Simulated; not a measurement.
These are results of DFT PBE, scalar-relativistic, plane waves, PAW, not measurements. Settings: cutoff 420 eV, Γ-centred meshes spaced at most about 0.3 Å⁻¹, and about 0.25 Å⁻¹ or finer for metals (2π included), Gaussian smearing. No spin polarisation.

Energies over the elements count from the elements' standard structures at the same level (N₂ as a molecule), with no fitted energy shifts.

Temperature and zero-point effects are left out. Larger cells and other orderings weren't all tried, so the list isn't exhaustive. No dispersion correction is applied, so the spacing and binding between layers, chains or molecules are poorly described.

A search for ZnSi2N2 gave 7 distinct relaxed structures. Coordination counts N atoms around Si and Zn (those within 1.25 times the shortest such distance or 1.15 times the sum of covalent radii; the shortest distance is added where it is long for a bond). Cells relaxed within their symmetry can be saddle points.

**Question.** What is the best candidate for ZnSi2N2?

**Answer.** The one with space group P-3m1 (No. 164), reached from: YbMn2Sb2 type (P-3m1). It has a = 2.861 Å, c = 9.819 Å, 13.9 Å³/atom, no gap on the mesh. Zn is surrounded by 6 Zn at 2.86 Å and 6 Si at 2.87 Å; Si has 3 N at 1.76 Å, 6 Si at 2.86 Å and 3 Zn at 2.87 Å; N is surrounded by 3 Si at 1.76 Å. Its energy over the elements is −0.32 eV/atom. Whether it is stable depends on the other phases of the system, which aren't compared here. An observed structure of this formula, if there is one, may be missing.

```cif
data_structure
_symmetry_space_group_name_H-M 'P-3m1'
_symmetry_Int_Tables_number 164
_cell_length_a 2.8608
_cell_length_b 2.8608
_cell_length_c 9.8193
_cell_angle_alpha 90.000
_cell_angle_beta 90.000
_cell_angle_gamma 120.000
_cell_volume 69.59
loop_
_atom_site_label
_atom_site_type_symbol
_atom_site_symmetry_multiplicity
_atom_site_Wyckoff_symbol
_atom_site_fract_x
_atom_site_fract_y
_atom_site_fract_z
_atom_site_occupancy
Zn1 Zn 1 a 0.00000 0.00000 0.00000 1
Si1 Si 2 d 0.33333 0.66667 0.76118 1
N1 N 2 d 0.33333 0.66667 0.30046 1
```

**Question.** How much higher is the I4/mmm structure with 13.8 Å³/atom and coordination Zn 2 from 2.6 Å, Si 4 (reached from: BaB2Rh2 type (I4/mmm))?

**Answer.** 0.75 eV/atom. It has no gap on its mesh.

**Question.** How much higher is the I4/mmm structure with 11.2 Å³/atom and coordination Zn 2 from 2.9 Å, Si 5 (reached from: Ba2ZnN2 type (I4/mmm))?

**Answer.** 0.48 eV/atom. It has no gap on its mesh.
